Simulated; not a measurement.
# Polymorphs of Ga₂Te₂O

Method: DFT PBE, scalar-relativistic, plane waves, PAW. Settings: cutoff 420 eV, Γ-centred meshes spaced at most about 0.3 Å⁻¹, and about 0.25 Å⁻¹ or finer for metals (2π included), Gaussian smearing. No spin polarisation.

The zero of energy is the elements' standard structures at the same level (O₂ as a molecule); no fitted shifts are applied.

All energies are static (0 K, no zero-point motion). Only the structures computed here compete, so a lower one can exist. Weakly bound directions are ill-defined at this level, which has no dispersion term (P6_3/mmc, P-3m1 at 30.4 Å³/atom, P6/mmm at 31.2 Å³/atom, P6/mmm at 40.6 Å³/atom), and this can change margins and order among such cells. Spin–orbit coupling, which can matter for Te, is left out. Kohn–Sham gaps at this level usually fall short of measured ones. The missing spin–orbit coupling can work the other way here. The zero gap of P6/mmm at 29.2 Å³/atom, P-3m1 at 21.5 Å³/atom may come from the functional, which often closes small gaps. The reference form of Te is held partly by dispersion forces, which this level lacks.

Invented guesses were relaxed alike, and ends that match in structure were merged. ΔE counts from the first row. Coordination counts O or Te atoms around Ga (for each partner element, those within 1.25 times its shortest distance or 1.15 times the sum of covalent radii, where it is the nearest in units of that sum or under 1.3; a plus sign parts groups by distance over the sum of covalent radii; the shortest distance is added where it exceeds 1.18 times the sum of covalent radii). The ends were matched against large subsets of the Crystallography Open Database and the Materials Project, so a missing match doesn't prove that a structure is unreported.

| # | reached from | type and space group | atoms | Å³/atom | coordination | ΔE (meV/atom) | gap on mesh (eV) | in databases |
| --- | --- | --- | --- | --- | --- | --- | --- | --- |
| 1 | a cell proposed by chemical analogy | P6_3/mmc (No. 194) | 10 | 30.9 | Ga 4 | 0 | 1.39 | no match |
| 2 | a cell proposed by chemical analogy | P-3m1 (No. 164) | 5 | 30.4 | Ga 4 | 1 | 1.37 | no match |
| 3 | a cell proposed by chemical analogy | Imm2 (No. 44) | 5 | 29.0 | Ga 4 | 36 | 1.44 | no match |
| 4 | a cell proposed by chemical analogy | Cmc2_1 (No. 36) | 10 | 28.9 | Ga 4 | 42 | 1.51 | no match |
| 5 | random cell | P6/mmm (No. 191) | 5 | 31.2 | Ga 1+6 | 525 | 0.00 | no match |
| 6 | random cell | P6/mmm (No. 191) | 5 | 40.6 | Ga 1 | 648 | 0.00 | no match |
| 7 | random cell | P6/mmm (No. 191) | 5 | 29.2 | Ga 6 from 3.2 Å | 693 | 0.00 | no match |
| 8 | YbZn2Sb2 type (P-3m1) | P-3m1 (No. 164) | 5 | 21.5 | Ga 3+1 | 761 | 0.00 | no match |
| 9 | LaNi2Sn2 type (I4/mmm) | I4/mmm (No. 139) | 5 | 22.9 | Ga 4 | 1032 | 0.00 | no match |
| 10 | La2Ni2I type (P-6m2) | P-6m2 (No. 187) | 5 | 22.1 | Ga 6 from 3.2 Å | 1073 | 0.00 | no match |

The first two are tied within the noise. The first: Space group P6_3/mmc (No. 194), hexagonal, a = 4.167 Å, c = 20.564 Å. Ga has 1 O at 1.77 Å and 3 Te at 2.69 Å; Te is surrounded by 3 Ga at 2.69 Å; O is surrounded by 2 Ga at 1.77 Å. Its energy over the elements is −0.725 eV/atom. A negative formation energy is needed for stability but isn't enough: competing phases decide. An observed structure of this formula, if there is one, may be missing.

```
Ga Te O
1.0
     4.16715    0.00000    0.00000
    -2.08357    3.60885    0.00000
     0.00000    0.00000   20.56393
Ga Te O
4 4 2
Direct
  0.66667 0.33333 0.83619
  0.66667 0.33333 0.66381
  0.33333 0.66667 0.33619
  0.33333 0.66667 0.16381
  0.33333 0.66667 0.60517
  0.33333 0.66667 0.89483
  0.66667 0.33333 0.10517
  0.66667 0.33333 0.39483
  0.66667 0.33333 0.75000
  0.33333 0.66667 0.25000
```

The second: Space group P-3m1 (No. 164), trigonal, a = 4.170 Å, c = 10.092 Å. Ga has 1 O at 1.77 Å and 3 Te at 2.69 Å; Te is surrounded by 3 Ga at 2.69 Å; O has 2 Ga at 1.77 Å. Counting O or Te atoms around Ga, the first and the second both have Ga 4. Cells relaxed within their symmetry can be saddle points.
